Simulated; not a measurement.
The cell below belongs to a search over invented structures; it isn't taken from experiment.

Input and command of a plane-wave DFT calculation:

```yaml
crystal:
  lattice:
    - [2.4051409625, 0.0, 0.0]
    - [0.0, 4.5665225373, 0.0]
    - [0.0, 0.0, 4.5665534816]
  atoms:
    - { symbol: Ti, position: [0.5, 0.0, 0.0] }
    - { symbol: Co, position: [0.5, 0.5, 0.0], spin: 1.29 }
    - { symbol: Co, position: [0.5, 0.0, 0.5], spin: -1.29 }
basis:
  ecutwfc: 420
kpoints:
  mp_grid: { grid: [20, 10, 10] }
hamiltonian:
  xc: pbe
scf:
  occupations: { method: gaussian, width: 0.1 }
output:
  forces: true
  stress: true
  eigenvalues: true
  populations: true
  write_density: true
  write_potential: true
  elf: true
  volumetric_format: npy
magnetization:
  spin_polarized: true
relax:
  adjacent_minimum: "off"
  f_tol: 0.01
  max_steps: 80
  cell: { stress_tol: 0.05 }
```

```bash
dft run input.yaml --threads 4 --pin off --max-ram 8192MiB --backend cpu --events-out ev --progress --plain --runs-dir out
```

Processor: Arm Neoverse V2, 4 threads, on a host shared with other jobs.

How long does it run, and how much memory does it take?

About 2.4 min, peak memory 1.1 GiB. It solves 30 bands at 396 k points (after reduction by symmetry) with about 975 plane waves (on the last cell), in 83 SCF iterations over 6 ionic steps.
